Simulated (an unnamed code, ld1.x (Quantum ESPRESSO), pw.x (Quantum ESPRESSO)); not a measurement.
## pw.x on bcc Cl: one setting changed

Potential: norm-conserving Troullier–Martins (Kleinman–Bylander form), ld1.x (Quantum ESPRESSO) 7.5, PBE; core [Ne], reference 3s2 3p4; waves: 3p (bound): rc 1.56 bohr; 3d channel at 0.45 Ry: rc 1.35 bohr; 3s (bound): rc 1.10 bohr; local part: the s channel; core correction: Bessel-smoothed model core, default radius (core density twice the valence density).

The reference run (k-mesh 13³, cutoffs 170/680 Ry, Fermi–Dirac 0.01 Ry, mixing_beta 0.4, conv_thr 1e-9, no spin) gives -0.26 GPa at 21.926 Å³/atom, where all-electron LAPW gives -0.18 GPa. This run, with its own iteration cap, changes tot_charge to 3, a wrong or extreme entry chosen on purpose.

```
&control
  calculation='scf', prefix='x', pseudo_dir='./', outdir='./tmp', tstress=.true., disk_io='none'
/
&system
  ibrav=0, nat=1, ntyp=1, ecutwfc=170, ecutrho=680, nbnd=11,
  occupations='smearing', smearing='fd', degauss=0.01, tot_charge=3
/
&electrons
  conv_thr=1e-09, mixing_beta=0.4, electron_maxstep=70
/
ATOMIC_SPECIES
Cl 1.0 Cl.UPF
CELL_PARAMETERS angstrom
  -1.76319281 1.76319281 1.76319281
  1.76319281 -1.76319281 1.76319281
  1.76319281 1.76319281 -1.76319281
ATOMIC_POSITIONS crystal
Cl 0.0000 0.0000 0.0000
K_POINTS automatic
13 13 13 0 0 0
```

```bash
pw.x < Cl.scf.in > Cl.scf.out
```

How does the run end?

It converges in 6 iterations; the free energy moves by -2.23 eV/atom and the pressure by -283.56 GPa. The cell is charged against a uniform background, so energy and pressure depend on the zero of the potential and are not those of the crystal.

```
Message from routine setup:
     using ibrav=0 with symmetry is DISCOURAGED, use correct ibrav instead
     lattice parameter (alat)  =       5.7711  a.u.
     unit-cell volume          =     147.9640 (a.u.)^3
     number of electrons       =         4.00
     number of Kohn-Sham states=           11
     kinetic-energy cutoff     =     170.0000  Ry
     charge density cutoff     =     680.0000  Ry
     scf convergence threshold =      1.0E-09
     Exchange-correlation= PBE
     number of k points=    84  Fermi-Dirac smearing, width (Ry)=  0.0100
     iteration #  1     ecut=   170.00 Ry     beta= 0.40
     total energy              =     -43.04663819 Ry
     estimated scf accuracy    <       0.02544823 Ry
     iteration #  2     ecut=   170.00 Ry     beta= 0.40
     total energy              =     -43.04385136 Ry
     estimated scf accuracy    <       0.00625630 Ry
     iteration #  3     ecut=   170.00 Ry     beta= 0.40
     total energy              =     -43.04458486 Ry
     estimated scf accuracy    <       0.00000601 Ry
     iteration #  4     ecut=   170.00 Ry     beta= 0.40
     total energy              =     -43.04459053 Ry
     estimated scf accuracy    <       0.00000118 Ry
     iteration #  5     ecut=   170.00 Ry     beta= 0.40
     total energy              =     -43.04459073 Ry
     estimated scf accuracy    <       0.00000021 Ry
     iteration #  6     ecut=   170.00 Ry     beta= 0.40
     the Fermi energy is    -1.4774 ev
!    total energy              =     -43.04459075 Ry
     estimated scf accuracy    <          4.4E-10 Ry
     smearing contrib. (-TS)   =      -0.00749351 Ry
     The total energy is F=E-TS. E is the sum of the following terms:
     one-electron contribution =      -1.74753580 Ry
     hartree contribution      =       1.79041109 Ry
     xc contribution           =     -16.32051367 Ry
     ewald contribution        =     -26.75945886 Ry
     convergence has been achieved in   6 iterations
          total   stress  (Ry/bohr**3)                   (kbar)     P=    -2838.26
     Message from routine punch:
     Nothing written, as per user request (disk_io='none')
```

The run took about 43 s on one core of a shared host (Neoverse-V2, 96 threads, 742 GiB, load 41).
